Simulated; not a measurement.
Method: DFT PBE, scalar-relativistic, plane waves, PAW. Settings: cutoff 420 eV, Γ-centred meshes spaced at most about 0.3 Å⁻¹, and about 0.25 Å⁻¹ or finer for metals (2π included), Gaussian smearing. No spin polarisation.

These are static total energies at zero pressure.

Compare these two cells of BiSe4, each relaxed at this level.

A. Space group R-3m (No. 166), trigonal, a = 4.200 Å, c = 25.525 Å. Bi is surrounded by 6 Se at 2.97 Å; Se on its first site is surrounded by 3 Bi at 2.97 Å and 3 Se at 3.11 Å; Se on its second site has 3 Se at 2.69 Å and 3 Se at 3.11 Å.

B. Space group I4/m (No. 87), tetragonal, a = 8.517 Å, c = 4.457 Å. Around Bi lie 4 Se at 2.95 Å; Se has 2 Se at 2.50 Å and 1 Bi at 2.95 Å.

Question: Which is lower in energy, and by how much?

Answer: A is lower, by 86 meV/atom. A has space group R-3m (No. 166), 26.0 Å³/atom and no gap on its mesh; B has space group I4/m (No. 87), 32.3 Å³/atom and no gap. Counting Se atoms around Bi (those within 1.25 times the shortest such distance or 1.15 times the sum of covalent radii, 1.27 where that leaves under three), A has Bi 6 and B has Bi 4. B holds Se–Se chains (shortest 2.50 Å); in A the shortest Se–Se distance is 2.69 Å, near bonding range too. Both come from invented guesses. The lowest form computed isn't among them: it has space group P4/mcc (No. 124), 28.4 Å³/atom and lies 60 meV/atom below the best shown.

No dispersion correction is applied, so the spacing and binding between layers, chains or molecules are poorly described (R-3m), and this can change margins and order among such cells. Spin–orbit coupling, which can matter for Bi, is left out. In R-3m, I4/m an odd number of electrons in the primitive cell allows no gap without spin; a larger cell or a magnetic state could open one. Cells relaxed within their symmetry can be saddle points. Some types were kept out of the candidates beforehand, so the set may lack a known form.
